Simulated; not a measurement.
# TiO: pressure against volume

How stiff is TiO, and at what volume does the pressure vanish? The cell is scaled evenly, atoms carried along, and solved with LAPW, PAW and all-electron datasets made for the crystal.

Computed with an electronic-structure code (DFT PBE, scalar-relativistic, unless a step's input says otherwise).

1 further run of the same task is left out (set aside as unsound or not needed).

### 1 Starting point

It takes space group Fm-3m (No. 225, cubic). Conventional cell: a = 4.281 Å, b = 4.281 Å, c = 4.281 Å, α = 90.00°, β = 90.00°, γ = 90.00°. Ti (site symmetry m-3m) has 6 O at 2.14 Å as nearest neighbours. O (site symmetry m-3m) is surrounded by 6 Ti at 2.14 Å.

As a file:

```
CELL_PARAMETERS angstrom
0.00000 2.14056 2.14056
2.14056 0.00000 2.14056
2.14056 2.14056 0.00000
ATOMIC_POSITIONS crystal
Ti 0.00000 0.00000 0.00000
O 0.50000 0.50000 0.50000
```

The structure (rocksalt type) was typed from a prototype and relaxed by PAW; whether it is the ground state wasn't tested.

Atoms are numbered in the order of the input: Ti1, O2.

### 2 Volume × 0.9405, LAPW

File input.yaml:

```yaml
crystal:
  lattice:
    - [0.0, 2.0972387141, 2.0972387141]
    - [2.0972387141, 0.0, 2.0972387141]
    - [2.0972387141, 2.0972387141, 0.0]
  atoms:
    - { symbol: Ti, position: [0.0, 0.0, 0.0] }
    - { symbol: O, position: [0.5, 0.5, 0.5] }
kpoints:
  mp_grid: { grid: [14, 14, 14] }
scf:
  occupations: { method: fermi_dirac, width: 0.05 }
hamiltonian:
  xc: pbe
  pseudopotentials: { kind: all_electron, lapw: { basis_error: 0.0005 } }
output:
  forces: true
  stress: true
  eigenvalues: true
```

### 3 Volume × 0.9405, PAW

Edit input.yaml of step 2 so:

```diff
@@ -14,3 +14,3 @@
   xc: pbe
-  pseudopotentials: { kind: all_electron, lapw: { basis_error: 0.0005 } }
+  pseudopotentials: { kind: paw }
 output:
@@ -19 +19,2 @@
   eigenvalues: true
+  efg: { contact_densities: true }
```

### 4 Volume × 0.9405, crystal datasets

Edit input.yaml of step 3 so:

```diff
@@ -14,3 +14,3 @@
   xc: pbe
-  pseudopotentials: { kind: paw }
+  pseudopotentials: { kind: all_electron, datasets: crystal }
 output:
```

### 5 Volume × 0.98, LAPW

File input.yaml:

```yaml
crystal:
  lattice:
    - [0.0, 2.126197605, 2.126197605]
    - [2.126197605, 0.0, 2.126197605]
    - [2.126197605, 2.126197605, 0.0]
  atoms:
    - { symbol: Ti, position: [0.0, 0.0, 0.0] }
    - { symbol: O, position: [0.5, 0.5, 0.5] }
kpoints:
  mp_grid: { grid: [14, 14, 14] }
scf:
  occupations: { method: fermi_dirac, width: 0.05 }
hamiltonian:
  xc: pbe
  pseudopotentials: { kind: all_electron, lapw: { basis_error: 0.0005 } }
output:
  forces: true
  stress: true
  eigenvalues: true
```

### 6 Volume × 0.98, PAW

Edit input.yaml of step 5 so:

```diff
@@ -14,3 +14,3 @@
   xc: pbe
-  pseudopotentials: { kind: all_electron, lapw: { basis_error: 0.0005 } }
+  pseudopotentials: { kind: paw }
 output:
@@ -19 +19,2 @@
   eigenvalues: true
+  efg: { contact_densities: true }
```

### 7 Volume × 1.02, LAPW

File input.yaml:

```yaml
crystal:
  lattice:
    - [0.0, 2.154740576, 2.154740576]
    - [2.154740576, 0.0, 2.154740576]
    - [2.154740576, 2.154740576, 0.0]
  atoms:
    - { symbol: Ti, position: [0.0, 0.0, 0.0] }
    - { symbol: O, position: [0.5, 0.5, 0.5] }
kpoints:
  mp_grid: { grid: [14, 14, 14] }
scf:
  occupations: { method: fermi_dirac, width: 0.05 }
hamiltonian:
  xc: pbe
  pseudopotentials: { kind: all_electron, lapw: { basis_error: 0.0005 } }
output:
  forces: true
  stress: true
  eigenvalues: true
```

### 8 Volume × 1.02, PAW

Edit input.yaml of step 7 so:

```diff
@@ -14,3 +14,3 @@
   xc: pbe
-  pseudopotentials: { kind: all_electron, lapw: { basis_error: 0.0005 } }
+  pseudopotentials: { kind: paw }
 output:
@@ -19 +19,2 @@
   eigenvalues: true
+  efg: { contact_densities: true }
```

### 9 Volume × 1.06, LAPW

File input.yaml:

```yaml
crystal:
  lattice:
    - [0.0, 2.1825467471, 2.1825467471]
    - [2.1825467471, 0.0, 2.1825467471]
    - [2.1825467471, 2.1825467471, 0.0]
  atoms:
    - { symbol: Ti, position: [0.0, 0.0, 0.0] }
    - { symbol: O, position: [0.5, 0.5, 0.5] }
kpoints:
  mp_grid: { grid: [14, 14, 14] }
scf:
  occupations: { method: fermi_dirac, width: 0.05 }
hamiltonian:
  xc: pbe
  pseudopotentials: { kind: all_electron, lapw: { basis_error: 0.0005 } }
output:
  forces: true
  stress: true
  eigenvalues: true
```

### 10 Volume × 1.06, PAW

Edit input.yaml of step 9 so:

```diff
@@ -14,3 +14,3 @@
   xc: pbe
-  pseudopotentials: { kind: all_electron, lapw: { basis_error: 0.0005 } }
+  pseudopotentials: { kind: paw }
 output:
@@ -19 +19,2 @@
   eigenvalues: true
+  efg: { contact_densities: true }
```

### 11 Volume × 1.06, crystal datasets

Edit input.yaml of step 10 so:

```diff
@@ -14,3 +14,3 @@
   xc: pbe
-  pseudopotentials: { kind: paw }
+  pseudopotentials: { kind: all_electron, datasets: crystal }
 output:
```

(Steps that only read results are left out.)

Q: Predict the outcome of this session. Wanted: equilibrium volume; bulk modulus (for each run or level that gives them).

The runs gave:

```
                      quantity          value
     equilibrium volume (LAPW)  9.807 Å³/atom
           bulk modulus (LAPW)        222 GPa
its pressure derivative (LAPW)            4.4
      equilibrium volume (PAW)  9.808 Å³/atom
            bulk modulus (PAW)        222 GPa
 its pressure derivative (PAW)            4.5
```

A third-order Birch-Murnaghan fit to the LAPW pressures puts zero pressure at 9.81 Å³/atom, less than 0.1 % from the given cell, with a bulk modulus of 222 GPa. PAW's volume lies less than 0.01 % and its modulus -0.2 % from LAPW's. No thermal or zero-point expansion is included.

Timing: 13 timed runs behind this (inputs of 2 atoms) took 3.6 to 33 s of wall time each (median 16 s), on one thread (processor not recorded). The program was a development build.
